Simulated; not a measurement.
Level of theory: DFT PBE, scalar-relativistic, plane waves, PAW. Settings: cutoff 420 eV, Γ-centred meshes spaced at most about 0.3 Å⁻¹, and about 0.25 Å⁻¹ or finer for metals (2π included), Gaussian smearing. Cells run with spin keep no moment; the others have no spin polarisation.

Temperature and zero-point effects are left out.

Question: Order these relaxed structures of Y₂Ta₂F by energy, lowest first, with the energy over the lowest of them.
1.

```
CELL_PARAMETERS angstrom
3.51370 0.00000 0.00000
-1.75685 3.04296 0.00000
0.00000 0.00000 10.75314
ATOMIC_POSITIONS crystal
Y 0.33333 0.66667 0.72538
Y 0.33333 0.66667 0.27462
Ta 0.66667 0.33333 0.50000
Ta 0.00000 0.00000 0.00000
F 0.66667 0.33333 0.00000
```

2.

```
CELL_PARAMETERS angstrom
-2.94023 2.94023 3.49359
2.94023 -2.94023 3.49359
2.94023 2.94023 -3.49359
ATOMIC_POSITIONS crystal
Y 0.75000 0.25000 0.50000
Y 0.25000 0.75000 0.50000
Ta 0.30278 0.30278 0.00000
Ta 0.69722 0.69722 0.00000
F 0.00000 0.00000 0.00000
```

3.

```
CELL_PARAMETERS angstrom
5.46994 0.00000 0.00000
0.00000 5.46994 0.00000
0.00000 0.00000 6.87442
ATOMIC_POSITIONS crystal
Y 0.50000 0.00000 0.00000
Y 0.00000 0.50000 0.00000
Ta 0.50000 0.50000 0.19297
Ta 0.50000 0.50000 0.80703
F 0.50000 0.50000 0.50000
```

Answer: 1 (0 meV/atom), 2 (181 meV/atom), 3 (313 meV/atom). Forms: cell 1 P-6m2; cell 2 I4/mmm; cell 3 P4/mmm. Counting Ta or Y atoms around F (for each partner element, those within 1.25 times its shortest distance or 1.15 times the sum of covalent radii, where it is the nearest in units of that sum or under 1.3): cell 1 has F 3; cell 2 has F 2; cell 3 has F 2. All come from invented guesses. Even the lowest of the cells shown lies +0.24 eV/atom against the elements.

These runs have no spin–orbit coupling, which can matter for Ta. A magnetic state wasn't ruled out in cells without spin, among them I4/mmm, P4/mmm. Cells relaxed within their symmetry can be saddle points. Some structure types and database cells were kept out of the candidates from the start, so a known form may be missing.
